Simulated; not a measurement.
# In6Se6 sheet: levels of theory, part 2 of 2

Aim: for In6Se6 sheet, compare levels of theory; the runs are relaxing the atoms and single point.

DFT LDA, scalar-relativistic, plane waves, PAW, and further levels as typed in the inputs. The steps go on from the part before.

## Step 3: Single point

It takes the final geometry of step 2.

The input, input.yaml:

```yaml
crystal:
  lattice:
    - [4.0, 0.0, 0.0]
    - [-2.0, 3.4641016151, 0.0]
    - [0.0, 0.0, 67.8400000035]
  atoms:
    - { symbol: Se, position: [0.3333333333, 0.6666666667, 0.1371924612] }
    - { symbol: In, position: [0.0, 0.0, 0.1555824578] }
    - { symbol: In, position: [0.0, 0.0, 0.1960093144] }
    - { symbol: Se, position: [0.3333333333, 0.6666666667, 0.2144768019] }
    - { symbol: Se, position: [0.0, 0.0, 0.256301605] }
    - { symbol: In, position: [0.6666666667, 0.3333333333, 0.2747423136] }
    - { symbol: In, position: [0.6666666667, 0.3333333333, 0.315186733] }
    - { symbol: Se, position: [0.0, 0.0, 0.3336460571] }
    - { symbol: Se, position: [0.6666666667, 0.3333333333, 0.3754434641] }
    - { symbol: In, position: [0.3333333333, 0.6666666667, 0.3938953954] }
    - { symbol: In, position: [0.3333333333, 0.6666666667, 0.4343178088] }
    - { symbol: Se, position: [0.6666666667, 0.3333333333, 0.4527103046] }
  periodic: [true, true, false]
scf:
  occupations: { method: gaussian, width: 0.01 }
  n_extra_bands: 6
output:
  eigenvalues: true
  eigenstates:
    kpoints:
      - [0.0, 0.0, 0.0]
      - [0.033333, 0.0, 0.0]
      - [0.066667, 0.0, 0.0]
      - [0.1, 0.0, 0.0]
      - [0.133333, 0.0, 0.0]
      - [0.166667, 0.0, 0.0]
      - [0.2, 0.0, 0.0]
      - [0.233333, 0.0, 0.0]
      - [0.266667, 0.0, 0.0]
      - [0.3, 0.0, 0.0]
      - [0.333333, 0.0, 0.0]
      - [0.366667, 0.0, 0.0]
      - [0.4, 0.0, 0.0]
      - [0.433333, 0.0, 0.0]
      - [0.466667, 0.0, 0.0]
      - [0.5, 0.0, 0.0]
      - [0.016667, 0.016667, 0.0]
      - [0.033333, 0.033333, 0.0]
      - [0.05, 0.05, 0.0]
      - [0.066667, 0.066667, 0.0]
      - [0.083333, 0.083333, 0.0]
      - [0.1, 0.1, 0.0]
      - [0.116667, 0.116667, 0.0]
      - [0.133333, 0.133333, 0.0]
      - [0.15, 0.15, 0.0]
      - [0.166667, 0.166667, 0.0]
      - [0.183333, 0.183333, 0.0]
      - [0.2, 0.2, 0.0]
      - [0.216667, 0.216667, 0.0]
      - [0.233333, 0.233333, 0.0]
      - [0.25, 0.25, 0.0]
      - [0.266667, 0.266667, 0.0]
      - [0.283333, 0.283333, 0.0]
      - [0.3, 0.3, 0.0]
      - [0.316667, 0.316667, 0.0]
      - [0.333333, 0.333333, 0.0]
    top_band: c4
    e_range: [-3.0, 4.5]
kpoints:
  mp_grid: { grid: [12, 12, 1] }
hamiltonian:
  xc: lda
```

Run with:

```sh
$ dft run input.yaml --threads 8 --pin off --max-ram 24576MiB --backend cpu --events-out ev --progress --plain --runs-dir out
```

The program printed, cut to the lines that bear on the results:

```text
Warning: RAYON_NUM_THREADS=8 ignored (pool sized by the plan → 8); use --threads N
scf.n_extra_bands = 6 over 87 filled bands (N_el = 174.0): the run solves 93 bands
[...]
Pseudopotentials: kind: paw
Pseudopotential: Se, paw, valence charge 16, recommended cutoff 420 eV (normal), Se.paw
Pseudopotential: In, paw, valence charge 13, recommended cutoff 420 eV (normal), In.paw
Functional definition: SPW92
[...]
Crystal: 12 atoms, lattice volume = 940.019 Å³
Basis set: ecut = 420 eV, 18491 PW (Γ)
Bands: 93, of which v1, the nominal top of the filled ones, is band 87 counted from 1 (86 counted from 0)
Symmetry: 6 space group operations
Space group: P3m1 (ITA 156), of the structure as read, at distance tolerance 9.8e-5 Å
k-points: 19 of 144 (time reversal used)
[...]
SCF iter   1: F=—  HF=-65048.159761 eV  |F-HF|=—  |Δ(HF+E_count)|=         —  Δρ=4.19e-3  dr2=2.52e-1  ethr=1.77e-3  ⟨swp⟩=9.8  Hψ=9044  notcnv=0
[...]
SCF iter  12: F=-65048.099461 eV  HF=-65048.099461 eV  |F-HF|=5.03e-8  |Δ(HF+E_count)|=   1.13e-7  Δρ=1.23e-6  dr2=5.49e-8  ethr=5.75e-11  ⟨swp⟩=11.9  Hψ=7955  notcnv=0
[...]
NSCF: frozen V_eff on 36 k-points
SCF converged after 12 iterations
Free energy (F): -65048.099461 eV
[...]
E sigma→0 (E₀):  -65048.099461 eV
Fermi energy:    -5.266670 eV
[...]
--- Band table (eV; the first three rows and the last of 19) ---
[...]
```

It took 34 s on 8 threads of AMD EPYC 9R45 (Zen 5), shared host; peak memory 4.7 GiB.

## Step 4: Single point: LDA with spin-orbit coupling

It takes the final geometry of step 2.

input.yaml: that of step 3 with these lines changed.

```diff
@@ -21,3 +21,3 @@
   occupations: { method: gaussian, width: 0.01 }
-  n_extra_bands: 6
+  n_extra_bands: 8
 output:
@@ -68 +68,5 @@
   xc: lda
+  pseudopotentials: { kind: paw_fr }
+magnetization:
+  noncollinear: true
+  spin_orbit: true
```

Run with:

```sh
$ dft run input.yaml --threads 8 --pin off --max-ram 24576MiB --backend cpu --events-out ev --progress --plain --runs-dir out
```

The program printed, cut to the lines that bear on the results:

```text
[...]
NSCF: frozen V_eff on 36 k-points
SCF converged after 12 iterations
Magnetization: |M| = 0.0000 μB,  M = (+0.0000, +0.0000, +0.0000) μB
Absolute magnetization: 0.0000 μB (∫|m|)
  site 0: m = (+0.0000, +0.0000, +0.0000) μB, |m| = 0.0000 μB  (R = 1.08 Å)
  site 1: m = (+0.0000, +0.0000, +0.0000) μB, |m| = 0.0000 μB  (R = 1.08 Å)
  site 2: m = (+0.0000, +0.0000, +0.0000) μB, |m| = 0.0000 μB  (R = 1.08 Å)
  site 3: m = (+0.0000, +0.0000, +0.0000) μB, |m| = 0.0000 μB  (R = 1.08 Å)
  site 4: m = (+0.0000, +0.0000, +0.0000) μB, |m| = 0.0000 μB  (R = 1.08 Å)
  site 5: m = (+0.0000, +0.0000, +0.0000) μB, |m| = 0.0000 μB  (R = 1.08 Å)
  site 6: m = (+0.0000, +0.0000, +0.0000) μB, |m| = 0.0000 μB  (R = 1.08 Å)
  site 7: m = (+0.0000, +0.0000, +0.0000) μB, |m| = 0.0000 μB  (R = 1.08 Å)
  site 8: m = (+0.0000, +0.0000, +0.0000) μB, |m| = 0.0000 μB  (R = 1.08 Å)
  site 9: m = (+0.0000, +0.0000, +0.0000) μB, |m| = 0.0000 μB  (R = 1.08 Å)
  site 10: m = (+0.0000, +0.0000, +0.0000) μB, |m| = 0.0000 μB  (R = 1.08 Å)
  site 11: m = (+0.0000, +0.0000, +0.0000) μB, |m| = 0.0000 μB  (R = 1.08 Å)
Free energy (F): -65060.087241 eV
[...]
E sigma→0 (E₀):  -65060.087241 eV
Fermi energy:    -5.247140 eV
[...]
--- Band table (eV; the first three rows and the last of 19) ---
[...]
```

It took 5.1 min on 8 threads of AMD EPYC 9R45 (Zen 5), shared host; peak memory 22 GiB.

## Step 5: Single point: PBE, no spin

It takes the final geometry of step 2.

input.yaml: that of step 4 with these lines changed.

```diff
@@ -21,3 +21,3 @@
   occupations: { method: gaussian, width: 0.01 }
-  n_extra_bands: 8
+  n_extra_bands: 6
 output:
@@ -64,2 +64,6 @@
     e_range: [-3.0, 4.5]
+  write_density: true
+  write_potential: true
+  elf: true
+  volumetric_format: npy
 kpoints:
@@ -67,6 +71,2 @@
 hamiltonian:
-  xc: lda
-  pseudopotentials: { kind: paw_fr }
-magnetization:
-  noncollinear: true
-  spin_orbit: true
+  xc: pbe
```

Run with:

```sh
$ dft run input.yaml --threads 8 --pin off --max-ram 24576MiB --backend cpu --events-out ev --progress --plain --runs-dir out
```

The program printed:

```text
Warning: RAYON_NUM_THREADS=8 ignored (pool sized by the plan → 8); use --threads N
scf.n_extra_bands = 6 over 87 filled bands (N_el = 174.0): the run solves 93 bands
[... 4 set-up lines as earlier in the session ...]
Functional definition: PBE
  parameter kappa = 0.804
  parameter beta = 0.06672455060314922
  exchange = pbe_x(kappa = kappa, mu = beta*pi^2/3)
  correlation = pbe_c(beta = beta)
Crystal: 12 atoms, lattice volume = 940.019 Å³
Basis set: ecut = 420 eV, 18491 PW (Γ)
Bands: 93, of which v1, the nominal top of the filled ones, is band 87 counted from 1 (86 counted from 0)
[... 2 set-up lines as earlier in the session ...]
k-points: 19 of 144 (time reversal used)
[... 7 set-up lines as earlier in the session ...]
Functional: x = pbe(κ = 0.804, μ = 0.2195149727645171), c = pbe(β = 0.06672455060314922)
SCF iter   1: F=—  HF=-66407.451680 eV  |F-HF|=—  |Δ(HF+E_count)|=         —  Δρ=1.22e-3  dr2=6.96e-2  ethr=1.77e-3  ⟨swp⟩=9.9  Hψ=9099  notcnv=0
preconditioner: auto → Resta (q_TF=auto, 2.060 Å⁻¹)  ε∞=2.1  [insulator: Δε(μ)=0.787 eV  Ē_g=12.364 eV  σ=0.010 eV  W_gap=1.00  n_scr=170 (ndim 8)  ℏωp=12.9 eV  f_vac=0.637  D(μ)=0.00/eV (n_scr^D=0)  ε∞_Penn≈2.1  vacuum switching on, ρ_ref=1.1e-2 e/Å³]
SCF iter   2: F=—  HF=-66407.446680 eV  |F-HF|=—  |Δ(HF+E_count)|=   5.00e-3  Δρ=7.89e-4  dr2=8.03e-2  ethr=4.00e-5  ⟨swp⟩=4.1  Hψ=3791  notcnv=0  defer=26
SCF iter   3: F=—  HF=-66407.439284 eV  |F-HF|=—  |Δ(HF+E_count)|=   7.40e-3  Δρ=3.58e-4  dr2=7.95e-3  ethr=4.00e-5  ⟨swp⟩=5.0  Hψ=2555  notcnv=0  defer=30
SCF iter   4: F=—  HF=-66407.438802 eV  |F-HF|=—  |Δ(HF+E_count)|=   4.82e-4  Δρ=1.84e-4  dr2=3.93e-4  ethr=4.57e-6  ⟨swp⟩=3.8  Hψ=2531  notcnv=0  defer=32
SCF iter   5: F=—  HF=-66407.439108 eV  |F-HF|=—  |Δ(HF+E_count)|=   3.07e-4  Δρ=8.71e-5  dr2=4.95e-4  ethr=2.26e-7  ⟨swp⟩=4.3  Hψ=3596  notcnv=0  defer=32
SCF iter   6: F=—  HF=-66407.439091 eV  |F-HF|=—  |Δ(HF+E_count)|=   1.75e-5  Δρ=4.97e-5  dr2=5.77e-5  ethr=2.26e-7  ⟨swp⟩=3.4  Hψ=2295  notcnv=0  defer=32
SCF iter   7: F=—  HF=-66407.439190 eV  |F-HF|=—  |Δ(HF+E_count)|=   9.89e-5  Δρ=1.88e-5  dr2=6.81e-6  ethr=3.32e-8  ⟨swp⟩=2.9  Hψ=3370  notcnv=0  defer=32
SCF iter   8: F=—  HF=-66407.439192 eV  |F-HF|=—  |Δ(HF+E_count)|=   2.80e-6  Δρ=1.20e-5  dr2=3.99e-6  ethr=3.91e-9  ⟨swp⟩=2.7  Hψ=2780  notcnv=0  defer=30
SCF iter   9: F=—  HF=-66407.439192 eV  |F-HF|=—  |Δ(HF+E_count)|=   1.81e-7  Δρ=6.88e-6  dr2=8.38e-7  ethr=2.29e-9  ⟨swp⟩=2.6  Hψ=2601  notcnv=0  defer=30
SCF iter  10: F=-66407.439192 eV  HF=-66407.439192 eV  |F-HF|=3.09e-8  |Δ(HF+E_count)|=   9.53e-8  Δρ=1.76e-6  dr2=5.18e-8  ethr=5.75e-11  ⟨swp⟩=11.3  Hψ=8049  notcnv=0
SCF 1 converged in 10 iterations: F = -66407.439192 eV  dr2 = 5.18e-8
NSCF: frozen V_eff on 36 k-points
WARN: The output density's exchange-correlation potential varies sharply where the density is thin. Do not read a vacuum level from v_tot or v_xc, or from such a field of the output density. On a cell that repeats whose density bears no net charge and no dipole along the vacuum's axis use v_es (v_loc + v_h of the components); under efield.dipole_correction with no amplitude use v_es + v_field, which holds any external_charges[].barrier, or the levels of the report's work_function block, which leave it out; under a non-zero efield.amplitude the vacuum is tilted and has no level; on a cell that repeats and bears such a dipole with no correction it is tilted too, and efield.dipole_correction with no amplitude gives each side of its ramp a level where efield: is served; in a cell that repeats whose density bears a net charge (total_charge, or a fill off its count) it is curved and has none; of a slab under crystal.periodic whose density bears no net charge use v_es, which has a level on each side, short of where the two are joined; of another it falls or rises all the way out and has none; of a slab beside external_charges read slab_vacuum_level instead, which it has where they leave it neutral. The grid or the basis barely resolves most such structure, and the values can differ between equally converged runs; as a rule a tighter scf.convergence.dr2_threshold does not remove it. Where the density itself ripples (under the LDA too) a higher basis.ecutwfc lessens it. The files hold the spikes' plane waves up to the density's cutoff. Files: v_tot_of_output_density and the like, and their columns of v_z.tsv (output.write_potential); v_xc_of_output_density and the like, and their columns of v_comp_z.tsv (output.write_potential_components). Measured: with its Gaussian average of σ = 0.25 Å subtracted twice, the exchange-correlation potential is over 0.1 eV at 1799 of the grid points where the equally averaged density (valence and model cores) is under 1e-3 e/Å³, and 1.64 eV at the most among them, at an averaged density of 2.4e-4 e/Å³. The input density's (outcome.potential() and, of a run that writes arrays, v_tot and v_xc) is over 0.1 eV, so measured, at 1832 points of its own thin density, 1.64 eV at the most. See output.write_potential in the manual, Limitations
SCF converged after 10 iterations
Free energy (F): -66407.439192 eV
Harris-Foulkes:  -66407.439192 eV  (|F-HF|=3.09e-8)
Internal energy: -66407.439192 eV  (E = F + TS)
E sigma→0 (E₀):  -66407.439192 eV
Fermi energy:    -4.949071 eV
--- Per-component energies (eV) ---
  E_band       = -4913.268896
  E_kinetic    = 2173.435442
  E_local      = -1789153.067640  (includes V_loc(G=0)·N_el)
  E_nonlocal   = -1371.526973
  E_hartree    = 892565.848109
  E_xc         = -1918.674144
  E_vxc        = -1186.880434  (∫ρ·V_xc dr)
  E_paw        = -36397.769266  (= ΣΔE_a)
  E_vpaw       = -506.877310  (= ΣTr[D̂ρ^β])
  E_aug_tail   = -0.003411  (compensation charges beyond the density's cutoff)
  E_ewald      = 867694.318691
  E_smearing   = -0.000000  (= −TS)
  E_closure    = -0.000000  (closes the sum)
  Σ components = -66407.439192   (vs F -66407.439192, Δ=0.00e0)
--- Band table (eV; the first three rows and the last of 19) ---
  k-point 0: bands = ["-52.6910", "-52.6910", "-52.6867", "-52.6867", "-52.6820", "-52.6820", "-52.6816", "-52.6816", "-52.6593", "-52.6593", "-52.6569", "-52.6569", "-52.6521", "-52.6521", "-52.6510", "-52.6510", "-52.6475", "-52.6458", "-52.6450", "-52.6450", "-52.6411", "-52.6407", "-52.6407", "-52.6396", "-52.6079", "-52.6079", "-52.6040", "-52.6040", "-52.5941", "-52.5905", "-20.0737", "-20.0653", "-20.0594", "-19.8564", "-19.8564", "-19.8482", "-19.8482", "-19.8417", "-19.8417", "-19.7563", "-19.7563", "-19.7501", "-19.7501", "-19.7485", "-19.7485", "-19.7418", "-19.7418", "-19.7416", "-19.7416", "-19.7352", "-19.7352", "-19.5595", "-19.5521", "-19.5521", "-19.5434", "-19.5428", "-19.5428", "-19.5377", "-19.5361", "-19.5361", "-18.8664", "-18.7875", "-18.5802", "-18.5472", "-18.4147", "-18.3458", "-11.5866", "-11.4155", "-11.2543", "-9.4042", "-8.9984", "-8.6102", "-6.6697", "-6.6697", "-6.6317", "-6.6317", "-6.5516", "-6.4680", "-6.4680", "-6.4565", "-6.4565", "-6.3870", "-6.3870", "-6.3524", "-6.3524", "-6.0202", "-5.4039", "-4.5583", "-4.0184", "-3.5417", "-3.0720", "-3.0302", "-3.0239"]
  k-point 1: bands = ["-52.6910", "-52.6909", "-52.6867", "-52.6867", "-52.6820", "-52.6820", "-52.6816", "-52.6816", "-52.6593", "-52.6593", "-52.6569", "-52.6569", "-52.6521", "-52.6521", "-52.6510", "-52.6510", "-52.6475", "-52.6457", "-52.6450", "-52.6450", "-52.6410", "-52.6407", "-52.6407", "-52.6395", "-52.6079", "-52.6079", "-52.6040", "-52.6040", "-52.5941", "-52.5905", "-20.0736", "-20.0651", "-20.0592", "-19.8863", "-19.8765", "-19.8702", "-19.8555", "-19.8472", "-19.8408", "-19.7957", "-19.7849", "-19.7788", "-19.7526", "-19.7511", "-19.7462", "-19.7444", "-19.7433", "-19.7379", "-19.7376", "-19.7366", "-19.7312", "-19.5856", "-19.5739", "-19.5677", "-19.5528", "-19.5435", "-19.5367", "-19.5072", "-19.4969", "-19.4906", "-18.7823", "-18.7075", "-18.5048", "-18.4737", "-18.3453", "-18.2787", "-11.5362", "-11.3762", "-11.2301", "-9.3798", "-9.0275", "-8.7277", "-7.1278", "-7.0378", "-6.9473", "-6.9037", "-6.8622", "-6.7891", "-6.7735", "-6.7308", "-6.5544", "-6.5419", "-6.4586", "-6.4183", "-6.2361", "-5.8280", "-5.3401", "-4.0861", "-3.7234", "-3.3328", "-2.7027", "-2.6900", "-2.6729"]
  k-point 2: bands = ["-52.6910", "-52.6909", "-52.6867", "-52.6866", "-52.6820", "-52.6819", "-52.6816", "-52.6816", "-52.6593", "-52.6593", "-52.6569", "-52.6569", "-52.6521", "-52.6521", "-52.6510", "-52.6510", "-52.6475", "-52.6457", "-52.6450", "-52.6449", "-52.6410", "-52.6407", "-52.6406", "-52.6395", "-52.6079", "-52.6079", "-52.6040", "-52.6040", "-52.5941", "-52.5904", "-20.0779", "-20.0688", "-20.0630", "-19.9505", "-19.9376", "-19.9309", "-19.8790", "-19.8636", "-19.8576", "-19.8538", "-19.8455", "-19.8390", "-19.7587", "-19.7505", "-19.7440", "-19.7367", "-19.7343", "-19.7293", "-19.7253", "-19.7225", "-19.7191", "-19.5996", "-19.5892", "-19.5828", "-19.5545", "-19.5452", "-19.5385", "-19.4624", "-19.4524", "-19.4460", "-18.5609", "-18.4940", "-18.3019", "-18.2746", "-18.1568", "-18.0960", "-11.4051", "-11.2837", "-11.1874", "-9.3622", "-9.1934", "-9.1163", "-8.0072", "-7.9535", "-7.6816", "-7.6378", "-7.4120", "-7.0758", "-7.0258", "-6.9728", "-6.7765", "-6.7599", "-6.6506", "-6.5979", "-6.1396", "-5.7800", "-5.4504", "-3.4189", "-3.2622", "-3.0722", "-2.4779", "-2.4155", "-2.3672"]
  k-point 18: bands = ["-52.6908", "-52.6908", "-52.6865", "-52.6865", "-52.6818", "-52.6818", "-52.6814", "-52.6814", "-52.6593", "-52.6593", "-52.6569", "-52.6569", "-52.6521", "-52.6521", "-52.6511", "-52.6511", "-52.6473", "-52.6456", "-52.6448", "-52.6448", "-52.6409", "-52.6405", "-52.6405", "-52.6394", "-52.6079", "-52.6079", "-52.6041", "-52.6041", "-52.5940", "-52.5903", "-20.1984", "-20.1872", "-20.1817", "-20.0948", "-20.0827", "-20.0772", "-20.0045", "-19.9962", "-19.9901", "-19.8800", "-19.8715", "-19.8651", "-19.7524", "-19.7443", "-19.7378", "-19.7058", "-19.6980", "-19.6915", "-19.6913", "-19.6830", "-19.6765", "-19.5915", "-19.5870", "-19.5821", "-19.5779", "-19.5754", "-19.5712", "-19.3720", "-19.3618", "-19.3551", "-17.3148", "-17.2888", "-17.2875", "-17.2365", "-17.1923", "-17.1884", "-11.5530", "-11.5327", "-11.5236", "-10.7800", "-10.7416", "-10.7270", "-9.3121", "-9.2912", "-9.2276", "-8.9804", "-8.9326", "-8.8833", "-7.8922", "-7.8862", "-7.7423", "-7.4191", "-7.4149", "-7.2647", "-7.0670", "-6.8762", "-6.8650", "-3.4272", "-3.4257", "-3.3322", "-2.6134", "-2.6079", "-2.5799"]
```

It took 37 s on 8 threads of AMD EPYC 9R45 (Zen 5), shared host; peak memory 5.1 GiB.

Density in a lattice plane of the grid's cell (edges 4.00 and 67.84 Å, at 0.000 of the third edge), which holds In and Se.

Ten even steps from ' ' (0.00 e/Å³) to '@' (9.69 e/Å³):
```
            
            
            
            
            
            
            
            
            
            
            
            
            
            
@@..      ..
@@::      ::
##..      ..
            
            
            
```
Columns run along the first of these edges and rows up along the second, over one cell in 6 and 20 even steps from the bottom left corner. Atoms in the plane (fractional): In at (0.00, 0.16), In at (0.00, 0.20), Se at (0.00, 0.26), Se at (0.00, 0.33).

ELF in the same plane.

Ten even steps from ' ' (0.00) to '@' (0.85):
```
            
            
            
            
            
            
            
            
            
            
  ..**%%**..
  ..::::::..
@@%%..  ..%%
    --==--  
**@@**  **@@
  ::--++--::
  ::--**--::
            
            
            
```
Columns run along the first of these edges and rows up along the second, over one cell in 6 and 20 even steps from the bottom left corner. Atoms in the plane (fractional): In at (0.00, 0.16), In at (0.00, 0.20), Se at (0.00, 0.26), Se at (0.00, 0.33).

Both are smooth fields of the valence electrons: close to the nuclei they are not physical.

Maxima of ELF outside the ion cores: 0.88 beside Se, off the lines to its neighbours, 0.9 Å from Se; 0.81 on the Se–In line, 0.9 Å from Se; 0.80 in the shell around Se, 0.8 Å from Se.

## Step 6: Single point: r2SCAN

It takes the final geometry of step 2.

input.yaml: that of step 5 with these lines changed.

```diff
@@ -64,6 +64,2 @@
     e_range: [-3.0, 4.5]
-  write_density: true
-  write_potential: true
-  elf: true
-  volumetric_format: npy
 kpoints:
@@ -71,2 +67,2 @@
 hamiltonian:
-  xc: pbe
+  xc: r2scan
```

Run with:

```sh
$ dft run input.yaml --threads 8 --pin off --max-ram 24576MiB --backend cpu --events-out ev --progress --plain --runs-dir out
```

The program printed, cut to the lines that bear on the results:

```text
Warning: RAYON_NUM_THREADS=8 ignored (pool sized by the plan → 8); use --threads N
scf.n_extra_bands = 6 over 87 filled bands (N_el = 174.0): the run solves 93 bands
[...]
[... 1 set-up line as earlier in the session ...]
Pseudopotential: Se, paw, valence charge 16, recommended cutoff 500 eV (meta_gga), Se.paw
Pseudopotential: In, paw, valence charge 13, recommended cutoff 500 eV (meta_gga), In.paw
Functional definition: r2SCAN
[...]
Crystal: 12 atoms, lattice volume = 940.019 Å³
Basis set: ecut = 500 eV, 24061 PW (Γ), exchange–correlation on 120×120×2000 points (64 copies of the dense FFT grid, shifted against one another)
Bands: 93, of which v1, the nominal top of the filled ones, is band 87 counted from 1 (86 counted from 0)
[... 2 set-up lines as earlier in the session ...]
k-points: 19 of 144 (time reversal used)
[...]
SCF iter   1: F=—  HF=-66547.574102 eV  |F-HF|=—  |Δ(HF+E_count)|=         —  Δρ=3.50e-3  dr2=1.09e-1  dr2_τ=5.12e-2  ethr=1.77e-3  ⟨swp⟩=10.6  Hψ=9315  notcnv=0
[...]
SCF iter  11: F=-66547.618387 eV  HF=-66547.618387 eV  |F-HF|=1.17e-8  |Δ(HF+E_count)|=   7.28e-9  Δρ=1.64e-6  dr2=3.34e-8  dr2_τ=5.52e-10  ethr=5.75e-11  ⟨swp⟩=10.7  Hψ=6602  notcnv=0
[...]
NSCF: frozen V_eff on 36 k-points
SCF converged after 11 iterations
Free energy (F): -66547.618387 eV
[...]
E sigma→0 (E₀):  -66547.618387 eV
Fermi energy:    -5.004337 eV
[...]
--- Band table (eV; the first three rows and the last of 19) ---
[...]
```

It took 59 s on 8 threads of AMD EPYC 9R45 (Zen 5), shared host; peak memory 7 GiB.

## Step 7: The runs side by side

This closing draws on all 2 parts.

| step | level | energy above the lowest (eV) | gap on the mesh (eV) | time |
| --- | --- | --- | --- | --- |
| 2 | LDA | 0.000 | 0.60 | 90 s |
| 3 | LDA | 0.000 | 0.60 | 34 s |
| 4 | LDA with spin-orbit coupling | n/a | 0.58 | 5.1 min |
| 5 | PBE | n/a | 0.78 | 37 s |
| 6 | r2SCAN | n/a | 1.19 | 59 s |

Energies compare only among runs of one formula, size, charge, level and basis; each such set counts from its lowest member.

**Reading.** The gap on the mesh runs from 0.58 eV with LDA with spin-orbit coupling to 1.19 eV with r2SCAN.

These are semilocal Kohn-Sham gaps, which aren't the measured quantity. Such gaps usually fall short of the measured ones.
